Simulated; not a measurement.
TlPb from its elements: all-electron against pseudopotential results

```
Tl Pb
1.0
     1.77583    1.02528    5.77397
    -1.77583    1.02528    5.77397
     0.00000   -2.05055    5.77397
Tl Pb
1 1
Direct
  0.50000 0.50000 0.50000
  0.00000 0.00000 0.00000
```

The cell comes from a relaxation on PAW files under the same functional, begun from a database entry that needn't be the ground state.

Computed with an electronic-structure code; functional PBE, scalar-relativistic. Settings: a Γ-centred 14×14×14 k mesh, Fermi–Dirac smearing of 0.05 eV, no spin polarisation. Methods: LAPW: all electrons, basis error target 0.5 meV/atom; PAW: frozen-core files, cutoff 420 eV; crystal datasets: all electrons, by PAW datasets that the program makes for each cell.

The elements are taken as Pb fcc, Tl hcp, each relaxed on PAW files under the same functional and computed by the same method as the compound; zero-point and thermal terms are left out.

Spin–orbit coupling is left out, which matters for the heavy atoms.

What is the formation energy by LAPW, and how far do the other methods lie from it?

-0.004 eV/atom; PAW 0.0 meV/atom; crystal datasets 0.0 meV/atom. The compound is bound against these elements; other compounds of the system weren't compared.

Give the LAPW value for one formula unit in kJ/mol.

-0.004 eV/atom × 2 atoms × 96.485 kJ/(mol·eV) = -0.8 kJ/mol, at zero temperature and without zero-point motion.

Run times: 3 timed runs behind this (inputs of 2 atoms) took 9.7 to 68 s of wall time each, on 2 threads of Arm Neoverse V1. Launch command: `dft run input.yaml --threads 2 --pin off --max-ram 5120MiB --backend cpu --events-out ev --progress --plain --runs-dir out`. The hosts were shared with other jobs. The program was a development build.
